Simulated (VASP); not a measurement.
SiC, 2 atoms in the cell. The cell holds a slab with vacuum, 2 atoms: a = 3.091 Å, b = 3.091 Å, c = 28.000 Å, α = 90.00°, β = 90.00°, γ = 120.00°. The cell was built by a generator and needn't be a form met in nature.

```yaml
Program: VASP 6.6.1
Task: single point
Functional: PBE
Dispersion: D3(BJ)
Potentials_or_basis: VASP PAW PBE potentials, release 64 (C, Si)
Cutoff: 520 eV
k_mesh: 9 × 9 × 1
Occupations: gaussian, width 0.02 eV
Spin: no spin polarisation
Dipole_correction: yes
Further_INCAR_settings: ALGO = Normal; EDIFF = 1e-07; NBANDS = 11
```

Potentials or basis: VASP PAW PBE potentials, release 64 (C, Si).

The run is started by

```bash
$ cat potpaw_PBE.64/C/POTCAR potpaw_PBE.64/Si/POTCAR > POTCAR
$ mpirun -np 1 vasp_std > vasp.out
```

Hardware: 1 thread of Intel(R) Xeon(R) 6975P-C (Granite Rapids), on a shared host.

Problem. How long does it take, and how much memory?

Solution. It took 25 s on 1 thread of Intel(R) Xeon(R) 6975P-C (Granite Rapids) (shared host), peak memory 0.34 GiB. Counts: scf iterations 25, k points 12.
